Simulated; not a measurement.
The calculation used DFT PBE, scalar-relativistic, plane waves, PAW. Settings: cutoff 420 eV, Γ-centred meshes spaced at most about 0.3 Å⁻¹, and about 0.25 Å⁻¹ or finer for metals (2π included), Gaussian smearing. Spin is collinear in cells that carry moments; the others ran without spin or lost their moments.

Temperature and zero-point effects are left out.

Question: Which of these relaxed structures of H4RuCl is the lowest in energy?
1. (parallel moments up to 1.0 μB) Space group P4/mmm (No. 123), tetragonal, a = 3.582 Å, c = 4.474 Å. Around H on a site of symmetry mmm lie 2 Ru at 1.79 Å, 8 H at 2.53–2.55 Å and 4 Cl at 2.87 Å; H on a site of symmetry 4mm has 1 H at 0.84 Å, 1 Ru at 1.82 Å, 4 H at 2.55 Å and 4 Cl at 2.57 Å; around Ru lie 6 H at 1.79–1.82 Å; Cl has 8 H at 2.57 Å and 8 H at 2.87 Å (long against covalent radii, as for large ions).
2. (parallel moments up to 0.5 μB) Space group P-43m (No. 215), cubic, a = 4.237 Å. H is surrounded by 1 Ru at 1.59 Å and 1 Cl at 2.07 Å; Ru has 4 H at 1.59 Å; around Cl lie 4 H at 2.07 Å.
3. (no moments) Space group P4/mmm (No. 123), tetragonal, a = 2.751 Å, c = 8.941 Å. Around H lie 2 Ru at 1.76 Å, 4 H at 1.95 Å and 1 H at 2.21 Å; Ru has 8 H at 1.76 Å; Cl has 4 Cl at 2.75 Å.
4. (no moments) Space group P6/mmm (No. 191), hexagonal, a = 3.098 Å, c = 5.500 Å. Around H lie 1 H at 1.68 Å, 3 H at 1.79 Å, 3 Ru at 1.98 Å, 3 H at 2.45 Å and 3 Cl at 2.62 Å; Ru has 12 H at 1.98 Å and 2 Cl at 2.75 Å; Cl is surrounded by 12 H at 2.62 Å and 2 Ru at 2.75 Å.

Answer: 3. The next of these, cell 4, lies 260 meV/atom higher. Counting Cl or H atoms around Ru (for each partner element, those within 1.25 times its shortest distance or 1.15 times the sum of covalent radii, where it is the nearest in units of that sum or under 1.3): cell 3 has Ru 8; cell 4 has Ru 14; cell 2 has Ru 4; cell 1 has Ru 6. Cell 1 holds H–H pairs (shortest 0.84 Å) (bonds between like non-metal atoms; other contacts aren't counted). All come from invented guesses. Shaken at random and relaxed again, cell 3 came back. Even the lowest of the cells shown lies +0.21 eV/atom against the elements.

No dispersion correction is applied, so the spacing and binding between layers, chains or molecules are poorly described (P4/mmm at 11.3 Å³/atom, P-43m), and this can change margins and order among such cells. With hydrogen, zero-point motion can shift such differences by 10 meV/atom or more. Another magnetic order may lie lower. Cells without such a test can be saddle points. Some types were kept out of the candidates beforehand, so the set may lack a known form.
